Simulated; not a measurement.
A free-standing sheet of 3 atoms a cell, a = 3.724 Å, b = 3.724 Å, 3.34 Å between its outer atoms.

All numbers below come from an electronic-structure code, DFT PBE+D3(BJ), scalar-relativistic, plane waves, PAW. Settings: cutoff 420 eV, Γ-centred mesh 9×9×1 on the computed 3-atom cell, Gaussian smearing of 0.02 eV; no spin polarisation. No periodic images along c.

Path Γ–M–K–Γ, 16 steps a segment, one row in 2; levels in eV from the Fermi level, bands counted among those of the PAW valence electrons:

```tsv
k (1/Å)	point	band 10	band 11	band 12	band 13	band 14	band 15
0.000	Γ	-2.34	-1.92	-1.92	1.92	4.19	4.78
0.122		-2.37	-2.07	-1.94	2.08	4.33	4.83
0.243		-2.46	-2.46	-2.02	2.47	4.66	4.93
0.365		-2.69	-2.59	-2.14	2.85	4.96	5.03
0.487		-2.73	-2.59	-2.26	3.05	4.45	5.38
0.609		-2.86	-2.47	-2.38	3.04	3.88	5.60
0.731		-2.97	-2.48	-2.37	2.89	3.46	5.53
0.852		-3.04	-2.55	-2.30	2.72	3.22	5.42
0.974	M	-3.06	-2.57	-2.28	2.65	3.15	5.37
1.044		-3.12	-2.61	-2.27	2.66	3.22	5.45
1.115		-3.28	-2.73	-2.27	2.71	3.41	5.68
1.185		-3.50	-2.92	-2.25	2.77	3.65	6.03
1.255		-3.77	-3.13	-2.24	2.87	3.85	6.38
1.326		-4.04	-3.37	-2.23	2.99	3.92	6.46
1.396		-4.26	-3.59	-2.21	3.12	3.84	6.72
1.466		-4.20	-3.79	-2.20	3.27	3.69	7.02
1.536	K	-4.13	-3.89	-2.20	3.36	3.58	7.16
1.677		-4.26	-3.64	-2.22	3.17	3.86	6.77
1.818		-3.96	-3.27	-2.28	3.08	4.20	6.13
1.958		-3.51	-2.90	-2.38	3.16	4.52	5.53
2.099		-3.10	-2.55	-2.51	3.23	4.85	5.14
2.240		-2.76	-2.64	-2.27	3.04	5.03	5.24
2.380		-2.59	-2.52	-2.07	2.60	4.78	4.96
2.521		-2.38	-2.11	-1.95	2.13	4.37	4.84
2.661	Γ	-2.34	-1.92	-1.92	1.92	4.19	4.78
```

```json
{"Band gap on the sampled k points": "3.83 eV", "Least direct gap": "3.83 eV (the gap is direct)", "Ionisation potential from the Kohn-Sham band edge": "7.05 eV", "Electron affinity from the Kohn-Sham band edge": "3.22 eV"}
```

Task: It is made of Br and Mg. What are its formula and structure?

Result: MgBr$_{2}$.

```xyz
3
Lattice="3.7240 0.0000 0.0000 -1.8620 3.2251 0.0000 0.0000 0.0000 32.0000" Properties=species:S:1:pos:R:3 pbc="T T F"
Mg    0.0000    0.0000   16.0000
Br    0.0000    2.1501   17.6713
Br    0.0000    2.1501   14.3287
```

Other structures weren't ruled out.

Cost: the PBE+D3(BJ) single point behind this (3 atoms in its input) needed 49 s of wall time on one thread (processor not recorded). The program was a development build.
